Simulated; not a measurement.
**TiCo₂: computed properties**

The calculation used DFT PBE, scalar-relativistic, plane waves, PAW.

Plane waves to 420 eV, a k mesh through Γ of 12×12×16 on the computed 3-atom cell and Gaussian smearing (0.10 eV); no spin polarisation.

The structure is relaxed at this level of theory with its symmetry kept, and needn't be the ground state of this composition.

```xyz
3
Lattice="3.9349 0.0000 0.0000 -1.9675 3.4077 0.0000 0.0000 0.0000 2.8015" Properties=species:S:1:pos:R:3 pbc="T T T"
Ti    0.0000    0.0000    0.0000
Co    0.0000    2.2718    1.4008
Co    1.9675    1.1359    1.4008
```

Problem. Formation energy from the elements' standard states (uncorrected)?

Solution. -0.066 eV/atom.

Problem. Kohn–Sham band gap?

Solution. none (metal).

Problem. Density of states at the Fermi level?

Solution. 4.5 states/eV per cell.

Problem. Orbital (Löwdin) character within 0.5 eV of the Fermi level?

Solution. Co 3d 65 %, Ti 3d 27 %.

Problem. Bader charge by site (e)?

Solution. Ti (1 in the cell) 1.28, Co (2 in the cell) -0.64.

A magnetic start lost its moments in a first run, so spin was left out; other magnetic orders weren't tried.

The cell was found from a structure generator's guess, not taken from experiment. Löwdin shares on free-atom orbitals overweight diffuse shells.

Wall-clock times with 3 atoms in the input, where recorded: PBE single point (2 runs), 2.5 to 7.8 s each; PBE cell relaxation, 11 s. They ran on 4 threads of Intel Xeon Platinum 8488C (Sapphire Rapids). The times give a sense of scale, and aren't a controlled comparison. The hosts were shared with other jobs. The program was a development build.
